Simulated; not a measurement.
**From three elastic constants to directional properties of CaF$_{2}$**

Level of theory: DFT HSE06, scalar-relativistic, plane waves, PAW. Cutoff 420 eV, 6×6×6 k-points (Γ-centred), fixed occupations. No spin polarisation.

The cell is fixed (symmetry leaves no force on the atoms) and stands under 0.0 GPa:
```xyz
3
Lattice="0.0000 2.7338 2.7338 2.7338 0.0000 2.7338 2.7338 2.7338 0.0000" Properties=species:S:1:pos:R:3 pbc="T T T"
Ca    0.0000    0.0000    0.0000
F     1.3669    1.3669    1.3669
F     4.1007    4.1007    4.1007
```

The cell is the ideal cubic fluorite prototype.

With ions relaxed, on the cubic axes: C11 = 164.9, C12 = 43.2, C44 = 32.9 GPa. The density is 3.173 g/cm³.

**Question.** Is the crystal stable against strain, and how anisotropic is it?

**Answer.** Born's conditions hold: C11 + 2C12 = 251.2, C11 − C12 = 121.7 and C44 = 32.9 GPa are all positive. B = (C11 + 2C12)/3 = 83.7 GPa. The two shear moduli are C44 and C′ = (C11 − C12)/2 = 60.9 GPa, so Zener's ratio is A = C44/C′ = 0.54: the shear C44 is the soft one, as in NaCl, KCl, the halide perovskites and the bcc metals V, Nb, Cr and Mo. The Cauchy pressure C12 − C44 is 10.3 GPa; it would vanish for pair forces between atoms on inversion centres at zero pressure, and a positive value is usual with metallic or many-body binding, and where atoms off inversion centres relax under shear, which lowers C44.

**Question.** Give the sound speeds along the three symmetry directions.

**Answer.** The Christoffel equation gives ρv² for each branch:
```
direction branch                    ρv²    GPa v (m/s)
    [100]              L                    C11  164.9     7209
    [100]         T (×2) C44   32.9     3218
    [110]              L   (C11 + C12 + 2C44)/2  136.9     6569
    [110]   T, u ∥ [001]                    C44   32.9     3218
    [110]  T, u ∥ [1-10]          (C11 − C12)/2   60.9     4380
    [111]              L  (C11 + 2C12 + 4C44)/3  127.6     6341
    [111]         T (×2) (C11 − C12 + C44)/3   51.5     4030
```

**Question.** How does Young's modulus depend on direction?

**Answer.** Inverting gives S11 = 6.803, S12 = -1.412, S44 = 30.432 TPa⁻¹. Along a unit vector (l, m, n), 1/E = S11 − 2(S11 − S12 − S44/2)(l²m² + m²n² + n²l²), where the last bracket is 0, 1/4 and 1/3 for [100], [110] and [111]: E = 147, 97 and 87 GPa. With A < 1 the cube edge is stiffest. For a film on (001), the biaxial modulus is C11 + C12 − 2C12²/C11 = 185 GPa and the normal strain is −2C12/C11 = -0.52 times the in-plane one.

Cost: 2 runs of about 10 core-minutes in all, on Intel Xeon Platinum 8488C (Sapphire Rapids) (shared hosts).